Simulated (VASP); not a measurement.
# NaI: A machine-learned force field beside DFT: cell, elastic constants, vibrations

NaI, Fm-3m (no. 225), 8 atoms in the cell. LDA, machine-learned force field beside DFT: cell, elastic constants, modes; PAW potentials I, Na (LDA set).

Atoms in the training cell: 64; Temperature the field is meant for (K): 500.

## Input

INCAR.step1:
```
  ALGO = Normal
  EDIFF = 1E-7
  EDIFFG = -0.002
  ENCUT = 230
  GGA = CA
  IBRION = 2
  ISIF = 3
  ISMEAR = 0
  KPAR = 4
  LASPH = True
  LCHARG = False
  LREAL = False
  LWAVE = False
  NELM = 80
  NELMIN = 4
  NSW = 80
  PREC = Accurate
  SIGMA = 0.05
```

INCAR.step2, as INCAR.step1 but for:
```
- EDIFF = 1E-7
- EDIFFG = -0.002
- IBRION = 2
- NSW = 80
+ EDIFF = 1E-8
+ IBRION = 6
+ NFREE = 2
+ NSW = 1
+ POTIM = 0.015
```

INCAR.step3:
```
  EDIFFG = -0.002
  IBRION = 2
  ISIF = 3
  LCHARG = False
  LWAVE = False
  ML_LMLFF = True
  ML_MODE = run
  NSW = 300
```

INCAR.step4:
```
  IBRION = 6
  ISIF = 3
  LCHARG = False
  LWAVE = False
  ML_LMLFF = True
  ML_MODE = run
  NFREE = 2
  NSW = 1
  POTIM = 0.015
```

KPOINTS.step1:
```
k-points
0
Gamma
  4 4 4
```

KPOINTS.step3:
```
k-points
0
Gamma
  1 1 1
```

POSCAR.step1:
```
NaI
1.0
    6.4728000000      0.0000000000      0.0000000000
    0.0000000000      6.4728000000      0.0000000000
    0.0000000000      0.0000000000      6.4728000000
I Na
4 4
Direct
    0.5000000000      0.0000000000      0.0000000000
    0.5000000000      0.5000000000      0.5000000000
    0.0000000000      0.0000000000      0.5000000000
    0.0000000000      0.5000000000      0.0000000000
    0.0000000000      0.0000000000      0.0000000000
    0.0000000000      0.5000000000      0.5000000000
    0.5000000000      0.0000000000      0.5000000000
    0.5000000000      0.5000000000      0.0000000000
```

Commands (each step's output is kept before the next begins):
```
cat potpaw_LDA.64/I/POTCAR potpaw_LDA.64/Na/POTCAR > POTCAR
cp INCAR.step1 INCAR
cp KPOINTS.step1 KPOINTS
cp POSCAR.step1 POSCAR
mpirun -np 4 vasp_std > vasp.out
cp CONTCAR POSCAR
cp INCAR.step2 INCAR
mpirun -np 4 vasp_std > vasp.out
cp ../ML_FF.fit ML_FF
cp INCAR.step3 INCAR
cp KPOINTS.step3 KPOINTS
cp POSCAR.step1 POSCAR
mpirun -np 1 vasp_gam > vasp.out
cp CONTCAR POSCAR
cp INCAR.step4 INCAR
mpirun -np 1 vasp_gam > vasp.out
```

## Result

- Volume (Å³/atom), DFT: 30.385
- Volume (Å³/atom), force field: 30.489
- Bulk modulus (GPa), DFT: 22
- Bulk modulus (GPa), force field: 22
- Shear modulus (GPa), DFT: 11
- Shear modulus (GPa), force field: 11
- Volume error (%): 0.34
- Frequency error, modes paired by rank (cm⁻¹): 1.5

Elastic constants (GPa):

|  | DFT | Force field |
|---|---|---|
| C11 | 46.2 | 45.3 |
| C12 | 9.3 | 10.2 |
| C13 | 9.3 | 10.2 |
| C22 | 46.2 | 45.3 |
| C23 | 9.3 | 10.2 |
| C33 | 46.2 | 45.3 |
| C44 | 8.0 | 8.1 |
| C55 | 8.0 | 8.1 |
| C66 | 8.0 | 8.1 |

Modes of this cell (cm⁻¹):

| Mode | DFT | Force field |
|---|---|---|
| 1 | -0.4 | -0.0 |
| 2 | -0.4 | -0.0 |
| 3 | -0.4 | -0.0 |
| 4 | 36.8 | 36.1 |
| 5 | 36.8 | 36.1 |
| 6 | 36.8 | 36.1 |
| 7 | 36.8 | 36.1 |
| 8 | 36.8 | 36.1 |
| 9 | 36.8 | 36.1 |
| 10 | 56.9 | 57.0 |
| 11 | 56.9 | 57.0 |
| 12 | 56.9 | 57.0 |
| 13 | 132.9 | 130.7 |
| 14 | 132.9 | 130.7 |
| 15 | 132.9 | 130.7 |
| 16 | 137.4 | 135.3 |
| 17 | 137.4 | 135.3 |
| 18 | 137.4 | 135.3 |
| 19 | 137.4 | 135.3 |
| 20 | 137.4 | 135.3 |
| 21 | 137.4 | 135.3 |
| 22 | 143.8 | 142.0 |
| 23 | 143.8 | 142.0 |
| 24 | 143.8 | 142.0 |

ML_LOGFILE:
```
ML_LOGFILE 0.2.5

* MEMORY INFORMATION ********************

Estimated memory consumption for ML force field generation (MB):

Persistent allocations for force field  :     57.2
|
|-- CMAT for basis  :     11.3
|-- SINV for basis  :     11.3
|-- FMAT for basis  :      0.0
|-- DESC for basis  :     11.0
|-- DESC product matrix  :      5.7

Persistent allocations for ab initio data     :      0.1
|
|-- Ab initio data  :      0.0
|-- Ab initio data (new)  :      0.1

Temporary allocations for sparsification  :      0.0
|
|-- SVD matrices  :      0.0

Other temporary allocations  :      3.1
|
|-- Descriptors  :      0.0
|-- Regression  :      0.0
|-- Prediction  :      3.1

Total memory consumption  :     60.3

********************

* MACHINE LEARNING SETTINGS ********************

General settings
------------------------------------------------------------
Machine learning operation mode in strings (supertag)  :           run (I) ML_MODE
Machine learning operation mode  :             2     ML_ISTART
Machine learning force field type  :        kernel     ML_TYPE
Controls the verbosity of the output at each MD step when machine learning is used  :             0     ML_OUTPUT_MODE
[... 200 lines left out ...]

Program part                                         system clock (sec)       cpu time (sec)
---------------------------------------------------|--------------------|-------------------
Setup (file I/O, parameters,...)                   |              0.159 |              0.159
Descriptor and design matrix                       |              0.000 |              0.000
Sparsification of configurations                   |              0.027 |              0.027
Regression                                         |              0.000 |              0.000
Prediction                                         |              0.033 |              0.033
---------------------------------------------------|--------------------|-------------------
TOTAL                                              |              0.219 |              0.219

********************
```

ML_LOGFILE.step3:
```
ML_LOGFILE 0.2.5

* MEMORY INFORMATION ********************

Estimated memory consumption for ML force field generation (MB):

Persistent allocations for force field  :     57.2
|
|-- CMAT for basis  :     11.3
|-- SINV for basis  :     11.3
|-- FMAT for basis  :      0.0
|-- DESC for basis  :     11.0
|-- DESC product matrix  :      5.7

Persistent allocations for ab initio data     :      0.1
|
|-- Ab initio data  :      0.0
|-- Ab initio data (new)  :      0.1

Temporary allocations for sparsification  :      0.0
|
|-- SVD matrices  :      0.0

Other temporary allocations  :      2.9
|
|-- Descriptors  :      0.0
|-- Regression  :      0.0
|-- Prediction  :      2.9

Total memory consumption  :     60.1

********************

* MACHINE LEARNING SETTINGS ********************

General settings
------------------------------------------------------------
Machine learning operation mode in strings (supertag)  :           run (I) ML_MODE
Machine learning operation mode  :             2     ML_ISTART
Machine learning force field type  :        kernel     ML_TYPE
Controls the verbosity of the output at each MD step when machine learning is used  :             0     ML_OUTPUT_MODE
[... 194 lines left out ...]

Program part                                         system clock (sec)       cpu time (sec)
---------------------------------------------------|--------------------|-------------------
Setup (file I/O, parameters,...)                   |              0.159 |              0.159
Descriptor and design matrix                       |              0.000 |              0.000
Sparsification of configurations                   |              0.027 |              0.027
Regression                                         |              0.000 |              0.000
Prediction                                         |              0.007 |              0.007
---------------------------------------------------|--------------------|-------------------
TOTAL                                              |              0.193 |              0.192

********************
```

VASP 6.6.1 took 65 s on 4 cores (Intel Xeon 6975P-C (Granite Rapids)), a shared host.
